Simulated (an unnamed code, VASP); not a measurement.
# One calculation of TlH5, two programs

```
Tl H
1.0
     4.76744    0.00000    0.00000
    -2.38372    4.12873    0.00000
     0.00000    0.00000    3.87929
Tl H
1 5
Direct
  0.00000 0.00000 0.00000
  0.33333 0.66667 0.00000
  0.66667 0.33333 0.00000
  0.50000 0.00000 0.50000
  0.50000 0.50000 0.50000
  0.00000 0.50000 0.50000
```

Change from the starting cell: species swapped into the DyNi5 type (P6/mmm, No. 191).

Alike in both runs: task relaxation of cell and atoms; functional PBE; k mesh 6 × 6 × 4; occupations gaussian, width 0.1 eV; no spin polarisation.

```csv
,VASP,unnamed code
version,VASP 6.6.1,unnamed code
potentials or method,"VASP PAW PBE potentials, release 64 (Tl_d, H)","scalar-relativistic, plane waves, PAW"
plane-wave cutoff (eV),600,420
valence electrons in the cell,18,18
```

```csv
,VASP,unnamed code,unnamed code less VASP
"gap on the k mesh at the Fermi level, each at its own relaxed structure (eV)",none,none,-
relaxed volume (Å³/atom),7.62,7.58,-0.042
relaxed cell length with the largest relative difference (Å),3.361,3.274,-0.0873
energy change over the relaxation (meV/atom),-254,-255,-1.6
```

A gap of «none» marks a metal or a gap that the smearing closes.

Caveats: the k mesh is coarse (spacing up to 0.40 Å⁻¹), so the values aren't converged; the volume moved by over 15 % (VASP). The runs have no spin-orbit coupling, so splittings on Tl are missing.

Run times:

- unnamed code: 17 s of wall time on 1 thread of an Arm Neoverse V1, started by `dft run input.yaml --threads 1 --pin off --max-ram 2048MiB --backend cpu --events-out ev --progress --plain --runs-dir out`.

Each time is that of a single run on a shared host, so it is rough. The unnamed code's time covers its whole relaxation, of 12 steps. The unnamed code was a development build. These times show the scale of the cost.
